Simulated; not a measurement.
An input:

```yaml
crystal:
  lattice:
    - [-1.8105816802, 1.8105816802, 1.8105816802]
    - [1.8105816802, -1.8105816802, 1.8105816802]
    - [1.8105816802, 1.8105816802, -1.8105816802]
  atoms:
    - { symbol: Zr, position: [0.0, 0.0, 0.0] }
hamiltonian:
  xc: blyp
  pseudopotentials:
    kind: paw
    paw:
      Zr: "pseudopotentials/Zr.paw"
basis:
  ecutwfc: 420
  fft_grid_basis: typed
kpoints:
  mp_grid: { grid: [20, 20, 20], shift: [0, 0, 0] }
magnetization:
  spin_polarized: false
scf:
  occupations: { method: fermi_dirac, width: 0.1 }
```

Output

```
Engine: dft, aarch64-unknown-linux-gnu
Pseudopotentials: kind: paw
Pseudopotential: Zr, paw, valence charge 12, recommended cutoff 420 eV (normal) 
Functional definition: BLYP
  parameter beta = 0.0042
  parameter a = 0.04918
  parameter b = 0.132
  parameter c = 0.2533
  parameter d = 0.349
  exchange = b88_x(beta = beta)
  correlation = lyp_c(a = a, b = b, c = c, d = d)
Crystal: 1 atoms, lattice volume = 23.742 Å³
Basis set: ecut = 420 eV, 459 PW (Γ), exchange–correlation on 48×48×48 points (8 copies of the dense FFT grid, shifted against one another)
Bands: 10, of which v1, the nominal top of the filled ones, is band 6 counted from 1 (5 counted from 0)
Symmetry: 48 space group operations
Space group: Im-3m (ITA 229), of the structure as read, at distance tolerance 2.9e-5 Å
k-points: 256 of 8000
Non-local potential: Zr, projectors of the file, l = 0: 3, l = 1: 2, l = 2: 2, l = 3: 2
PAW form: soft (Blöchl's): semilocal exchange-correlation on the pseudo side does not see the compensation charge
PAW frozen core: Zr, regenerated for the run's functional, and the local potential with it (the file was generated under x = pbe(κ = 0.804, μ = 0.2195149727645171), c = pbe(β = 0.06672455060314922))
PAW one-centre angular grid: Zr, 590 points (default); XC on 64 Gauss nodes
Initial density: superposition of atomic densities (neutral atoms: chi_scale 0, normalization atom), corrected by the library's trained network
Initial wavefunctions: pseudopotential atomic-orbital guess
Functional: x = b88, c = lyp
SCF iter   1: F=—  HF=-4196.449539 eV  |F-HF|=—  |Δ(HF+E_count)|=         —  Δρ=7.95e-3  dr2=2.04e-2  ethr=1.77e-3  ⟨swp⟩=5.1  Hψ=14489  notcnv=0
SCF iter   2: F=—  HF=-4196.443894 eV  |F-HF|=—  |Δ(HF+E_count)|=   5.65e-3  Δρ=2.53e-3  dr2=1.07e-3  ethr=1.70e-4  ⟨swp⟩=2.8  Hψ=6071  notcnv=0
SCF iter   3: F=—  HF=-4196.444276 eV  |F-HF|=—  |Δ(HF+E_count)|=   3.83e-4  Δρ=9.95e-4  dr2=1.38e-4  ethr=8.88e-6  ⟨swp⟩=1.9  Hψ=3085  notcnv=0
SCF iter   4: F=—  HF=-4196.444376 eV  |F-HF|=—  |Δ(HF+E_count)|=   9.99e-5  Δρ=5.05e-5  dr2=1.75e-7  ethr=1.15e-6  ⟨swp⟩=2.1  Hψ=3260  notcnv=0
SCF iter   5: F=—  HF=-4196.444377 eV  |F-HF|=—  |Δ(HF+E_count)|=   7.61e-7  Δρ=8.08e-6  dr2=4.43e-9  ethr=1.46e-9  ⟨swp⟩=2.0  Hψ=4288  notcnv=0
SCF iter   6: F=-4196.444377 eV  HF=-4196.444377 eV  |F-HF|=1.49e-10  |Δ(HF+E_count)|=   1.31e-8  Δρ=1.23e-6  dr2=9.12e-11  ethr=3.69e-11  ⟨swp⟩=1.0  Hψ=7157  notcnv=0
SCF 1 converged in 6 iterations: F = -4196.444377 eV  dr2 = 9.12e-11
SCF converged after 6 iterations
Free energy (F): -4196.444377 eV
Harris-Foulkes:  -4196.444377 eV  (|F-HF|=1.49e-10)
Internal energy: -4196.380276 eV  (E = F + TS)
E sigma→0 (E₀):  -4196.412327 eV
Entropy (-TS):   -0.064101 eV (-64.101 meV/atom)
Fermi energy:    13.913288 eV
--- Per-component energies (eV) ---
  E_band       = -94.746215
  E_kinetic    = 333.132255
  E_local      = -639.347892  (includes V_loc(G=0)·N_el)
  E_nonlocal   = 81.339774
  E_hartree    = 198.809400
  E_xc         = -158.555328
  E_vxc        = -186.853023  (∫ρ·V_xc dr)
  E_paw        = -2969.891292  (= ΣΔE_a)
  E_vpaw       = -80.635966  (= ΣTr[D̂ρ^β])
  E_aug_tail   = 0.000027  (compensation charges beyond the density's cutoff)
  E_ewald      = -1041.948118
  E_core_change = 0.080898  (= ΣΔE_core)
  E_smearing   = -0.064101  (= −TS)
  E_closure    = 0.000000  (closes the sum)
  Σ components = -4196.444377   (vs F -4196.444377, Δ=0.00e0)
```

Time and hardware: the run behind this took 1.8 s on 2 threads of Arm Neoverse V1. The host was shared with other jobs. The program was a development build.
